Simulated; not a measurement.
**Si: start and end of a relaxation**

The cell of Si is invented: random cell by space group and Wyckoff sites (Fddd, No. 70). Its size is a rough estimate.

start:

Space group Fddd:1 (No. 70). a = 4.344 Å, b = 5.853 Å, c = 7.290 Å, α = 90.00°, β = 90.00°, γ = 90.00°
```csv
atom,site,symmetry,x,y,z
Si,8a,222,0.0000,0.0000,0.0000
```

Level of theory: DFT PBE, scalar-relativistic, plane waves, PAW. Cutoff 420 eV, Gaussian smearing, Γ-centred meshes. Cell and atoms relax first on a coarse mesh and then on a converged one. In between, the cell is made exact in the group found at 0.06 Å. The steps can't lower the symmetry of their start. No spin polarisation.

end:

Space group Fd-3m:1 (No. 227). a = 5.471 Å, b = 5.471 Å, c = 5.471 Å, α = 90.00°, β = 90.00°, γ = 90.00°
| atom | site | symmetry | x | y | z |
| --- | --- | --- | --- | --- | --- |
| Si | 8a | -43m | 0.5000 | 0.0000 | 0.5000 |

The symmetry goes from Fddd (No. 70) to Fd-3m (No. 227). The end has the diamond type. The volume per atom shrinks by 11.7 %, from 23.2 to 20.5 Å³. The shortest distance goes from 2.58 Å (Si–Si) to 2.37 Å (Si–Si). The energy falls by about 0.69 eV/atom (the start's value is from the coarse mesh). The end is written in a standard setting, so origin, axes and order of atoms can differ from the start's.

```yaml
Volume_per_atom: 20.47 Å³
Density: 2.28 g/cm³
Energy_over_the_standard_state: +0.001 eV/atom
Gap_on_the_8×8×8_mesh_of_the_2-atom_cell: 0.65 eV
```

Energies count from the standard state of Si at the same level. It is level with the standard state within the noise.

The last run used Gaussian smearing of 0.02 eV. A later test with randomly moved atoms ended 1 meV/atom lower on a coarse mesh, in I4_1/amd at a loose tolerance, which is no clear verdict on its stability. In all, the 3 runs took 11 s on 1 thread of Intel(R) Xeon(R) 6975P-C (Granite Rapids), on a shared host.
